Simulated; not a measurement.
**One structure, 3 elements: Zr2Cu, Zr2Ag, Zr2Au**

Plane-wave DFT with scalar-relativistic PAW potentials, cutoff 420 eV, Γ-centred meshes chosen by cell and gap, Gaussian smearing with energies taken to zero width. Every cell was relaxed (cell and atoms) in a run of its own, within the symmetry of its start. Functional: PBE.

All members share space group P6/mmm and the same sites; only the element on one set of sites changes (Cu, Ag, Au). Members needn't be the stable form of their composition. Energies over the elements, where given, are against the elements' standard states in the same functional (H₂, N₂, O₂ and halogens uncorrected, Hg as a solid). The first member:

Space group P6/mmm (No. 191). a = 4.859 Å, b = 4.859 Å, c = 2.794 Å, α = 90.00°, β = 90.00°, γ = 120.00°
| atom | site | symmetry | x | y | z |
| --- | --- | --- | --- | --- | --- |
| Zr | 2c | -6m2 | 0.3333 | 0.6667 | 0.0000 |
| Cu | 1b | 6/mmm | 0.0000 | 0.0000 | 0.5000 |

```tsv
compound	V (Å³/atom)	a (Å)	c (Å)	energy over elements (eV/atom)
Zr2Cu	19.04	4.859	2.794	0.344
Zr2Au	20.27	4.954	2.862	0.015
```

Problem. Predict the member with Ag.

Solution. V (Å³/atom) 20.81, a (Å) 5.033, c (Å) 2.845, energy over elements (eV/atom) 0.268. Interpolating linearly in period between Cu and Au would give 19.66 Å³/atom (5.5 % too small), with 0.180 eV/atom over the elements. Over the whole series the volume has no steady trend down the group (least for Cu); all are metallic on the mesh; none is bound against its elements in this structure, and Au comes closest. Au is no larger than Ag here (20.27 against 20.81 Å³/atom), as one expects from the lanthanide contraction and relativistic shrinking of 6s.

Spin-orbit coupling is left out, which matters for the bands of heavy elements.

Run times: 7 timed runs behind this took 4.6 s to 6.4 min of wall time each (median 11 s), on one thread of Arm Neoverse V2 or Intel Xeon Platinum 8488C (Sapphire Rapids), where recorded. Launch command of the longest: `dft run input.yaml --threads 1 --pin off --max-ram 2560MiB --backend cpu --events-out ev --progress --plain --runs-dir out`. Some hosts were shared with other jobs. The program was a development build.
